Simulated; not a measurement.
**Calculated 17O NMR of the central transition for BeH₂O₂**

Cell: a Materials Project structure (computed, not necessarily an observed phase), ions relaxed with PBE at fixed cell.

```xyz
20
Lattice="4.8363 0.0000 0.0000 0.0000 4.8444 0.0000 0.0000 0.0000 5.7927" Properties=species:S:1:pos:R:3 pbc="T T T"
Be    2.8024    0.8272    5.0682
Be    0.3843    1.5949    0.7245
Be    4.4521    4.0171    2.1719
Be    2.0339    3.2494    3.6208
H     2.4274    2.0529    1.1262
H     4.8455    0.3693    4.6665
H    -0.0092    2.7915    4.0226
H     2.4090    4.4751    1.7701
H     3.2579    3.6290    5.4722
H     0.8397    3.6376    0.3205
H     3.9966    1.2154    2.5759
H     1.5784    1.2068    3.2168
O     2.0068    1.3292    0.6177
O     4.4249    1.0929    5.1750
O     0.4114    3.5151    3.5140
O     2.8296    3.7514    2.2787
O     2.5358    4.0487    4.9607
O     0.1177    3.2178    0.8320
O     4.7186    0.7956    2.0643
O     2.3005    1.6265    3.7284
```

Sites (sets of like atoms) are named by element and the number of their first atom in this list.

Computed with an electronic-structure code: DFT, r2SCAN, plane waves and PAW, scalar-relativistic, 500 eV cutoff, Γ-centred 4×4×4 k-points, Fermi–Dirac smearing 0.02 eV.

17O has I = 5/2 and Q = -25.58 mb (Pyykkö 2018); at 9.4 T its Larmor frequency is ν₀ = 54.3 MHz. Only the quadrupole interaction is simulated: positions count from each site's isotropic chemical shift, and shift anisotropy, dipolar and J coupling are left out.

(1) Give C_Q, η, the quadrupolar product P_Q = |C_Q|(1 + η²/3)^½, the second-order isotropic shift and the breadth of the pattern (static powder) for each O site.

Results:

(1) 

```csv
site,first shell,C_Q (MHz),η,P_Q (MHz),δ_QIS (ppm),breadth (kHz)
O13,"1 H at 0.98 Å, 2 Be at 1.64–1.65 Å; also 1 H at 2.09 Å",-7.42,0.54,7.77,-123,47.1
O17,"1 H at 0.98 Å, 2 Be at 1.64–1.65 Å; also 1 H at 2.09 Å",-7.42,0.54,7.77,-123,47.1
```

δ_QIS = −(ν_Q²/30ν₀²)[I(I+1) − 3/4](1 + η²/3) × 10⁶ ppm with ν_Q = 3|C_Q|/[2I(2I−1)]; it falls as 1/B₀² in ppm, and the breadth as 1/B₀ in kHz.

At O13 and O17 V_zz points along its shortest bond, to H (within 3°) in each case.

The largest force is 0.4 eV/Å, so the atoms aren't at the calculated equilibrium and relaxing them would move these values.

Hardware: 1 thread of Arm Neoverse V2 (aarch64; 8 cores open to the job, memory cap 2.5 GiB, no GPU), a shared host with a load of 0.7 a core. Wall time 49 s, CPU time 49 s, peak memory 0.61 GiB.
